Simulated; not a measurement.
**Two states of GdScSi**

```xyz
6
Lattice="0.0000 4.2736 0.0000 4.2736 0.0000 0.0000 2.1368 2.1368 -7.8507" Properties=species:S:1:pos:R:3 pbc="T T T"
Sc    0.0000    2.1368    0.0000
Sc    2.1368    0.0000    0.0000
Gd    2.1368    2.1368   -2.7320
Gd    4.2736    4.2736   -5.1186
Si    2.1368    2.1368   -5.9037
Si    4.2736    4.2736   -1.9470
```

Single point with PBE, with U_eff = 5.48 eV on Gd f (all-electron-ortho-atomic projectors). Cutoff 420 eV, PAW datasets, 6×6×6 Γ-centred k mesh, gaussian filling (width 0.1987 eV).

State A: Gd3 up, Gd4 down (collinear spin). State B: Gd3 up, Gd4 up (collinear spin).

Problem. Compare the two self-consistent states.

Solution. State B is lower by 34.6 meV an atom at zero smearing; in free energy at this smearing B lies -28.5 meV an atom from A.

```tsv
state	free energy (meV/atom)	largest moment in a small sphere (μB)	net moment (μB/cell)	gap on mesh (eV)	pressure (GPa)	largest force (eV/Å)
A	28.5	7.14	0.00	metal	-1.4	0.20
B	0.0	7.28	15.77	metal	-1.5	0.33
```

Origin: a known structure type with other elements, at an estimated volume, so it need not be a known compound. Caveats: wide smearing.

Of two timed runs behind this (inputs of 6 atoms), the shorter needed 2.7 min of wall time and the longer 3 min, on one thread (processor not recorded). The program was a development build.
